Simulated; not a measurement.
**Two states of SrLi2Nb2FeO7**

```
CELL_PARAMETERS angstrom
-2.96765 2.96761 -0.14301
3.23605 -0.19180 9.63117
2.87447 2.87455 0.05265
ATOMIC_POSITIONS crystal
O 0.33810 0.56427 0.72801
O 0.73944 0.41719 0.23836
Sr 0.97703 0.99138 0.06001
O 0.49912 0.99761 0.55749
Nb 0.40636 0.77590 0.59610
Nb 0.61536 0.22128 0.35737
Li 0.22606 0.49196 0.28013
Li 0.73848 0.49619 0.69036
O 0.14949 0.20141 0.42682
O 0.46853 0.79359 0.12984
O 0.84079 0.79604 0.58036
O 0.58036 0.24580 0.89352
Fe 0.22230 0.32281 0.67114
```

Single point with PBE. Cutoff 420 eV, PAW datasets, 5×2×5 (shifted by 0.5, 0.5, 0.5 steps) k mesh, gaussian filling (width 0.2228 eV). The cell carries a charge of +1 e on a uniform background.

State A: Fe13 up (collinear spin). State B: no moments (no spin polarisation).

Q: Which state is lower, and how do they differ?

A: State A is lower by 96.4 meV an atom at zero smearing; in free energy at this smearing B lies +89.5 meV an atom from A.

```
state  free energy (meV/atom)  largest moment in a small sphere (μB)  net moment (μB/cell)  gap on mesh (eV)  pressure (GPa)  largest force (eV/Å)
    A                     0.0                                   2.33                  3.00              0.16             n/a                  4.98
    B                    89.5                                   0.00                  0.00             metal             n/a                  3.78
```

Origin: a cell with a point defect, so it need not be a known compound. Caveats: semilocal functionals often miss the gap of such magnets; the k mesh is coarse if the cell is a metal; atoms or cell far from equilibrium; charged cell with a uniform background; wide smearing; the gap is not wide against the smearing; odd electron count without spin polarisation, so a magnetic state may lie lower; correlation that this level lacks may open a gap in such a compound.

Cost: of two timed runs behind this (inputs of 13 atoms), the shorter needed 54 s of wall time and the longer 71 s, on 2 threads (processor not recorded). Launch command: `dft run input.yaml --threads 2 --pin off --max-ram 5120MiB --backend cpu --events-out ev --progress --plain --runs-dir out`. The program was a development build.
